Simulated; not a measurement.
A Sr vacancy and an O vacancy, 5.06 Å apart on the ideal sites in cubic perovskite SrZrO3, 38 atoms, charge 0

All numbers come from an electronic-structure code (PAW, plane waves, no spin–orbit coupling) at the single k point (¼, ¼, ¼) without its symmetry partners. The atoms were relaxed with PBEsol in a fixed cell; other functionals are single points on those atoms unless said otherwise. The valence top and gap of the host come from its small cell on a dense mesh, with the band extrema sought between the mesh points, lined up by the mean potential, PBEsol gap 3.31 eV, r²SCAN gap 3.94 eV.

Cell: a = 8.260 Å, b = 8.260 Å, c = 8.260 Å, α = 90.00°, β = 90.00°, γ = 90.00°.

Nearest atoms after relaxation, from the placed atom (for vacancies from the middle of the vacant sites): O at 1.33 Å, Zr at 1.44 Å, O at 1.72 Å, Sr at 2.61 Å, O at 2.70 Å, O at 3.15 Å, O at 3.22 Å, Zr at 3.24 Å.

Chemical potentials μ are those of reference phases of the elements at zero temperature by the same functional (the usual solids, diamond for C, grey Sn, and the molecules H2, N2, O2, F2, Cl2, Br2 and S8).

```csv
functional,E(defect) − E(host) − Σ nμ + q·E_VBM (eV),monopole (eV),alignment (eV),formation energy at E_F = VBM (eV),moment (μB),"wall time, shared host"
PBEsol,7.19,0.00,0.00,7.19,0 (no spin),10 s on NVIDIA GB300 (relaxation)
```

**Question.** Estimate the formation energy and moment that r²SCAN gives on these atoms.

**Answer.** 7.86 eV at E_F = VBM, moment 0 (no spin).

r²SCAN one-electron levels near the gap (the ten most localised at most), from the host's valence top:

| level (eV) | spin | filling | atoms sharing it | element of the atom with most weight |
| --- | --- | --- | --- | --- |
| 3.24 | both | 0.00 | 10.3 | Zr |
| 4.02 | both | 0.00 | 18.5 | spread |
| 4.19 | both | 0.00 | 16.4 | spread |

All elements are taken at their own reference at once; growth conditions shift these energies, within the limits that competing phases set.

The ideal cubic host may itself distort, and that gain is in these energies.

One k point and a cell of this size can leave errors of several tenths of an eV in such numbers.
